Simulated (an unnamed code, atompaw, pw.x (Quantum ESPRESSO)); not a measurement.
**Equation-of-state test of one PAW (atompaw) potential (boron (B))**

- Element: B (Z = 5)
- Generator: atompaw 4.2.0.5
- Type: PAW
- Functional: LDA (PW92)
- Relativity: scalar-relativistic
- Frozen core: [He]
- Valence charge: 3
- Reference configuration: 2s1.5 2p1.5
- Partial waves: 2s (bound): rc 3.00 bohr; 2s channel at 1.6 Ry: rc 1.45 bohr; 2p (bound): rc 3.00 bohr; 2p channel at 3.65 Ry: rc 3.00 bohr; 3d channel at -0.05 Ry: rc 3.00 bohr; 3d channel at 1.25 Ry: rc 3.00 bohr
- Local potential: troulliermartins scheme with l = 3 at 0 Ry, radius 2.35 bohr
- Core correction: smooth core density matched at 1.65 bohr
- Augmentation charge: besselshape compensation charge, radius 2.35 bohr; PAW radius 3.00 bohr; waves and projectors: custom polynom2 7 10 vanderbiltortho

Atomic tests: cutoffs needed: 8 Ry and 21 Ry (the cutoffs (Ry, on a coarse ladder) from which the occupation-weighted sum of valence levels, in a spherical-Bessel basis at the reference potential, stays within 10 and 1 mRy of its value at 400 Ry); ghost test: no extra level below or beside the all-electron valence levels (s, p, d, f tested) (spherical-Bessel basis up to 400 Ry, 20 bohr box); lowest eigenvalue of the overlap operator: 0.80 (s channel).

Crystal test: sc B in pw.x 7.5, no spin, 17³ k-points, Fermi–Dirac smearing 0.01 Ry, cutoffs 40/400 Ry. The reference is all-electron LAPW (unnamed code) with the same functional, mesh and smearing; V0 and B0 come from Birch–Murnaghan fits to the pressures at five volumes. Errors are pseudo minus all-electron; Δ is the rms difference of the E(V) curves that follow from these fits, minima aligned, over ±6 % about the mean V0. Mesh and smearing are coarse, so the numbers serve the comparison and aren't converged zero-temperature values; the lattice is a test structure that the element need not adopt.

All-electron: a0 = 1.865 Å (V0 = 6.49 Å³/atom), B0 = 249.7 GPa.

Problem. How far does the potential miss the all-electron equation of state?

Solution. converged, but broken (pressure over 100 GPa off). The pressure does not cross zero within the volumes sampled, so no fit is given. The largest radius (3.00 bohr) exceeds half the bond length (1.77 bohr), so the spheres overlap, which is one possible source of error among others. A pressure error of this size marks a broken potential; the numbers have no physical meaning.

```csv
V (Å³/atom),P all-electron (GPa),P pseudo (GPa)
6.193,12.68,261.81
6.356,5.37,243.03
6.519,-1.14,225.84
6.682,-6.94,209.95
6.845,-12.11,195.32
```

Problem. At the middle volume, how do free energy and pressure move when the wave cutoff is lowered (ecutrho held at 400 Ry)?

Solution.

```json
{"cutoff (Ry)": "18", "shift of F (meV/atom)": "+31.1", "shift of P (GPa)": "+1.41"}
{"cutoff (Ry)": "24", "shift of F (meV/atom)": "+16.8", "shift of P (GPa)": "+0.47"}
{"cutoff (Ry)": "32", "shift of F (meV/atom)": "+3.1", "shift of P (GPa)": "+0.15"}
```

Input at the middle volume:

```
&control
  calculation='scf', prefix='x', pseudo_dir='./', outdir='./tmp', tstress=.true., disk_io='none'
/
&system
  ibrav=0, nat=1, ntyp=1, ecutwfc=40, ecutrho=400, nbnd=8,
  occupations='smearing', smearing='fd', degauss=0.01
/
&electrons
  conv_thr=1e-09, mixing_beta=0.4, electron_maxstep=70
/
ATOMIC_SPECIES
B 1.0 B.UPF
CELL_PARAMETERS angstrom
  1.86807221 0.00000000 0.00000000
  0.00000000 1.86807221 0.00000000
  0.00000000 0.00000000 1.86807221
ATOMIC_POSITIONS crystal
B 0.0000 0.0000 0.0000
K_POINTS automatic
17 17 17 0 0 0
```

```bash
pw.x < B.scf.in > B.scf.out
```

Lines of the output:

```
Message from routine setup:
     using ibrav=0 with symmetry is DISCOURAGED, use correct ibrav instead
     lattice parameter (alat)  =       3.5301  a.u.
     unit-cell volume          =      43.9924 (a.u.)^3
     number of electrons       =         3.00
     number of Kohn-Sham states=            8
     kinetic-energy cutoff     =      40.0000  Ry
     charge density cutoff     =     400.0000  Ry
     scf convergence threshold =      1.0E-09
     Exchange-correlation= SLA PW NOGX NOGC
     number of k points=   165  Fermi-Dirac smearing, width (Ry)=  0.0100
     iteration #  1     ecut=    40.00 Ry     beta= 0.40
     total energy              =     -10.37336961 Ry
     estimated scf accuracy    <       0.04842826 Ry
     iteration #  2     ecut=    40.00 Ry     beta= 0.40
     total energy              =     -10.39684099 Ry
     estimated scf accuracy    <       0.01572300 Ry
     iteration #  3     ecut=    40.00 Ry     beta= 0.40
     total energy              =     -10.39876489 Ry
     estimated scf accuracy    <       0.00000773 Ry
     iteration #  4     ecut=    40.00 Ry     beta= 0.40
     c_bands:  1 eigenvalues not converged
     c_bands:  1 eigenvalues not converged
     c_bands:  1 eigenvalues not converged
     c_bands:  1 eigenvalues not converged
     c_bands:  1 eigenvalues not converged
     c_bands:  1 eigenvalues not converged
     c_bands:  1 eigenvalues not converged
     total energy              =     -10.39907539 Ry
     estimated scf accuracy    <       0.00000175 Ry
     iteration #  5     ecut=    40.00 Ry     beta= 0.40
     total energy              =     -10.39907708 Ry
     estimated scf accuracy    <       0.00000013 Ry
     iteration #  6     ecut=    40.00 Ry     beta= 0.40
     total energy              =     -10.39907718 Ry
     estimated scf accuracy    <          7.9E-09 Ry
     iteration #  7     ecut=    40.00 Ry     beta= 0.40
     the Fermi energy is    10.7812 ev
!    total energy              =     -10.39907719 Ry
     estimated scf accuracy    <          9.2E-10 Ry
     smearing contrib. (-TS)   =      -0.00104979 Ry
     The total energy is F=E-TS. E is the sum of the following terms:
     one-electron contribution =       4.90629410 Ry
     hartree contribution      =       0.45734728 Ry
     xc contribution           =      -2.35707910 Ry
     ewald contribution        =      -7.23360608 Ry
     one-center paw contrib.   =      -6.17098359 Ry
     convergence has been achieved in   7 iterations
          total   stress  (Ry/bohr**3)                   (kbar)     P=     2258.39
     Message from routine punch:
     Nothing written, as per user request (disk_io='none')
```

The run at the middle volume (165 k-points, 7 iterations) took about 5.1 s on one core of a shared host (Intel(R) Xeon(R) Platinum 8259CL CPU @ 2.50GHz, 96 threads, 755 GiB, load 39).
